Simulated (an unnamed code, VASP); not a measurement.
## CuO: VASP beside the unnamed code

```xyz
4
Lattice="3.2880 0.0000 0.0000 -1.6440 2.8475 0.0000 0.0000 0.0000 5.3850" Properties=species:S:1:pos:R:3 pbc="T T T"
Cu    1.6440    0.9492    0.0000
Cu    0.0000    1.8983    2.6925
O     1.6440    0.9492    3.3667
O     0.0000    1.8983    0.6742
```

Measurements of this composition are mostly on another form, of space group No. 15.

Alike in both runs: functional RPBE; k mesh 9 × 9 × 5; occupations fermi-dirac, width 0.05 eV; no spin polarisation.

```csv
,VASP,unnamed code
version,VASP 6.6.1,unnamed code
potentials or method,"VASP PAW PBE potentials, release 64 (Cu, O)",unnamed-code PAW
plane-wave cutoff (eV),520,420
valence electrons in the cell,34,50
task,single point,band structure
```

The unnamed code gave:

* gap on the k mesh at the Fermi level (eV): none
* pressure (GPa): -4.7
* largest component of the traceless stress (GPa): 0.91
* rms of the force components (eV/Å): 0.044

**Question.** Estimate VASP's values.

**Answer.** gap on the k mesh at the Fermi level (eV): none; pressure (GPa): -4.2; largest component of the traceless stress (GPa): 0.88; rms of the force components (eV/Å): 0.043.

Atom by atom the forces differ by 0.001 eV/Å (rms over components). A gap of «none» marks a metal or a gap that the smearing closes. The two sets of potentials don't hold the same shells in valence.

Caveats: the run has no spin polarisation; semilocal functionals often make such compounds metallic where correlation or magnetic order opens a gap, which also shifts bond lengths; the PAW data sets were made with another functional, which shifts forces and pressure a little (VASP); the pressure holds a Pulay correction of +0.5 GPa for the finite cutoff (unnamed code); the PAW data sets come from PBE, with cores solved anew for the run's functional, which leaves a small shift of forces and pressure (unnamed code).

Cost of the runs:

|  | VASP | unnamed code |
| --- | --- | --- |
| wall time | not given | 6.6 s |
| run on | 1 core | 2 threads |
| processor | Intel Xeon 6975P-C (Granite Rapids) | Arm Neoverse V2 |
| launch command | `mpirun -np 1 vasp_std > vasp.out` | `dft run input.yaml --threads 2 --pin off --max-ram 5632MiB --backend cpu --events-out ev --progress --plain --runs-dir out` |

Each run was timed once on a shared host, so it is rough. A run may also have computed things that aren't shown. The unnamed code was a development build.
